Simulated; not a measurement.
**Polymorphs of NiGe2O3**

These are results of DFT PBE, scalar-relativistic, plane waves, PAW, not measurements. All cells share a 420 eV cutoff and Γ-centred k meshes spaced at most about 0.3 Å⁻¹ (about 0.25 or finer for metals, 2π included). Spin is collinear in cells that carry moments; the others ran without spin or lost their moments.

Energies over the elements count from the elements' standard structures at the same level (O₂ as a molecule), with no fitted energy shifts.

All energies are static (0 K, no zero-point motion). Larger cells and other orderings weren't all tried, so the list isn't exhaustive. Weakly bound directions are ill-defined at this level, which has no dispersion term (Immm, P3m1), and this can change margins and order among such cells. In such compounds of Ni a zero gap at this level may well be an artefact, since no Hubbard U is applied. A magnetic state wasn't ruled out in cells without spin, among them Amm2, R-3m. Another magnetic order may lie lower.

Invented guesses were relaxed alike, and ends that match in structure, energy and magnetic state were merged. ΔE counts from the first row. Coordination counts O atoms around Ge and Ni (those within 1.25 times the shortest such distance or 1.15 times the sum of covalent radii; a plus sign parts nearer from farther groups; the shortest distance is added where it is long for a bond; a slash parts the counts of unlike sites).

| # | reached from | type and space group | atoms | Å³/atom | coordination | ΔE (meV/atom) | gap on mesh (eV) | moments |
| --- | --- | --- | --- | --- | --- | --- | --- | --- |
| 1 | Mn2O3F type (Amm2) | Amm2 (No. 38) | 6 | 12.6 | Ni 4+5 from 2.8 Å, Ge 2+2/5 | 0 | 0.00 | none |
| 2 | Nd2Al3Ga type (R-3m) | R-3m (No. 166) | 6 | 12.7 | Ni 6, Ge 3 | 38 | 0.00 | none |
| 3 | a cell proposed by chemical analogy | Immm (No. 71) | 6 | 13.3 | Ni 6, Ge 2+2 | 58 | 0.00 | parallel, 0.8 μB |
| 4 | random cell | P4mm (No. 99) | 6 | 13.4 | Ni 5, Ge 4/4 from 2.5 Å | 90 | 0.00 | parallel, 1.4 μB |
| 5 | TeMo2S3 type (P3m1) | P3m1 (No. 156) | 6 | 12.8 | Ni 4 from 2.6 Å, Ge 3/6 | 102 | 0.00 | none |

The lowest: Space group Amm2 (No. 38), orthorhombic, a = 2.823 Å, b = 7.070 Å, c = 7.557 Å. Ni has 2 Ge at 2.26 Å and 1 Ge at 2.52 Å; Ge on its first site is surrounded by 2 O at 1.98 Å, 2 Ni at 2.26 Å and 2 O at 2.31 Å; Ge on its second site has 5 O at 1.89–1.91 Å and 1 Ni at 2.52 Å; O on a site of symmetry mm2 has 3 Ge at 1.89–1.98 Å; O on a site of symmetry m is surrounded by 2 Ge at 1.91 Å and 1 Ge at 2.31 Å. Its energy over the elements is −0.75 eV/atom. It lies below the elements, which doesn't yet make it stable against other compounds or structures. An observed structure of this formula, if there is one, may be missing.

```
Ni Ge O
1.0
     2.82261    0.00000    0.00000
     0.00000    3.53484    3.77839
     0.00000   -3.53484    3.77839
Ni Ge O
1 2 3
Direct
  0.50000 0.20878 0.20878
  0.00000 0.97478 0.97478
  0.50000 0.54181 0.54181
  0.50000 0.79128 0.79128
  0.00000 0.31723 0.66611
  0.00000 0.66611 0.31723
```

The second: Space group R-3m (No. 166), trigonal, a = 5.584 Å, c = 8.480 Å. Ni is surrounded by 6 O at 2.14 Å and 2 Ge at 2.59 Å; Ge has 3 O at 1.99 Å and 1 Ni at 2.59 Å; O is surrounded by 2 Ge at 1.99 Å and 2 Ni at 2.14 Å. The shortest distance is 1.89 Å (Ge–O) in the first and 1.99 Å (Ge–O) in the second. Cells relaxed within their symmetry can be saddle points.

Space group R-3m:H (No. 166). a = 5.584 Å, b = 5.584 Å, c = 8.480 Å, α = 90.00°, β = 90.00°, γ = 120.00°
| atom | site | symmetry | x | y | z |
| --- | --- | --- | --- | --- | --- |
| Ni | 3b | -3m | 0.3333 | 0.6667 | 0.1667 |
| Ge | 6c | 3m | 0.3333 | 0.6667 | 0.8614 |
| O | 9e | .2/m | 0.0000 | 0.5000 | 0.0000 |

Some structure types and database cells were kept out of the candidates from the start, so a known form may be missing.
